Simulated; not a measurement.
## Trial structures of SmBiH3: starts and ends

Method: DFT PBE, scalar-relativistic, plane waves, PAW, and for the lanthanide a 4f-in-core norm-conserving potential. Settings: cutoff 690 eV, Γ-centred meshes spaced at most about 0.3 Å⁻¹, and about 0.25 Å⁻¹ or finer for metals (2π included), Gaussian smearing. No spin polarisation in the final relaxations.

Each guess was relaxed in cell and atoms at zero pressure, within the symmetry of its start. Temperature and zero-point effects are left out. Coordination counts H atoms around Bi and Sm (those within 1.25 times the shortest such distance or 1.15 times the sum of covalent radii, 1.27 where that leaves under three; the shortest distance is added where it exceeds 1.18 times the sum of covalent radii).

```json
{"guess": "1", "made from": "ScBIr3 type", "start group": "Pm-3m", "V start (Å³/atom)": "16.7", "end group": "Pm-3m (cubic perovskite)", "V end (Å³/atom)": "15.5", "coordination at the end": "Sm 6, Bi 12 from 3.0 Å", "gap on mesh (eV)": "0", "E over the lowest end (meV/atom)": "60"}
{"guess": "2", "made from": "random cell", "start group": "P4/mmm", "V start (Å³/atom)": "15.7", "end group": "?", "V end (Å³/atom)": "?", "coordination at the end": "?", "gap on mesh (eV)": "?", "E over the lowest end (meV/atom)": "?"}
{"guess": "3", "made from": "Tb3InN type", "start group": "Pm-3m", "V start (Å³/atom)": "16.0", "end group": "Pm-3m (cubic perovskite)", "V end (Å³/atom)": "15.8", "coordination at the end": "Sm 12, Bi 6", "gap on mesh (eV)": "0", "E over the lowest end (meV/atom)": "499"}
{"guess": "4", "made from": "random cell", "start group": "P-6m2", "V start (Å³/atom)": "20.0", "end group": "P-6m2", "V end (Å³/atom)": "17.2", "coordination at the end": "Sm 6, Bi 6 from 2.7 Å", "gap on mesh (eV)": "0", "E over the lowest end (meV/atom)": "0"}
```

Guess 2 as it starts:

```cif
data_structure
_symmetry_space_group_name_H-M 'P 1'
_symmetry_Int_Tables_number 1
_cell_length_a 4.3071
_cell_length_b 4.3071
_cell_length_c 4.2326
_cell_angle_alpha 90.000
_cell_angle_beta 90.000
_cell_angle_gamma 90.000
_cell_volume 78.52
loop_
_atom_site_label
_atom_site_type_symbol
_atom_site_fract_x
_atom_site_fract_y
_atom_site_fract_z
_atom_site_occupancy
Sm1 Sm 0.50000 0.50000 0.00000 1
Bi1 Bi 0.00000 0.00000 0.00000 1
H1 H 0.50000 0.00000 0.50000 1
H2 H 0.00000 0.50000 0.50000 1
H3 H 0.50000 0.50000 0.50000 1
```

Q: Predict the end of this guess and its energy over the lowest end.

A: It ends in space group P4/mmm (No. 123), with a = 4.525 Å, c = 3.957 Å, 16.2 Å³/atom and no gap. It lies 0.35 eV/atom over the lowest end, above guess 1 and below guess 3. Counting H atoms around Bi and Sm, this end has Sm 2, Bi 8 from 3.0 Å and the lowest (guess 4) has Sm 6, Bi 6 from 2.7 Å.

```xyz
5
Lattice="4.5249 0.0000 0.0000 0.0000 4.5249 0.0000 0.0000 0.0000 3.9571" Properties=species:S:1:pos:R:3 pbc="T T T"
Sm    2.2625    2.2625    0.0000
Bi    0.0000    0.0000    0.0000
H     2.2625    0.0000    1.9785
H     0.0000    2.2625    1.9785
H     2.2625    2.2625    1.9785
```

Formation energies are uncorrected and refer to the elements' standard structures at the same level (H₂ as a molecule).

Q: Is the lowest end bound against the elements?

A: Yes: its formation energy is −0.03 eV/atom. A negative formation energy is needed for stability but isn't enough: competing phases decide.

These runs have no spin–orbit coupling, which can matter for Bi. With hydrogen, zero-point motion can shift formation energies by some tens of meV/atom. Cells relaxed within their symmetry can be saddle points. A lower structure may well exist outside this small set. Some structure types and database cells were kept out of the candidates from the start, so a known form may be missing.

The lanthanide is trivalent by construction, without f bands, f moments or other valences. The reference runs of the other elements, and any phases without the lanthanide, used 420 eV, which shifts energies against them by under 10 meV/atom. The lanthanide's reference is the lowest of its hcp, dhcp and fcc cells.

Time and hardware: 4 of the runs behind this (PBE cell relaxation; inputs of 5 atoms) took 46 s to 6 min of wall time each, on one thread of Intel Xeon at 2.7 GHz. Launch command: `dft run input.yaml --threads 1 --pin off --max-ram 2560MiB --backend cpu --events-out ev --progress --plain --runs-dir out`. The hosts were shared, so the times are rough. The program was a development build.
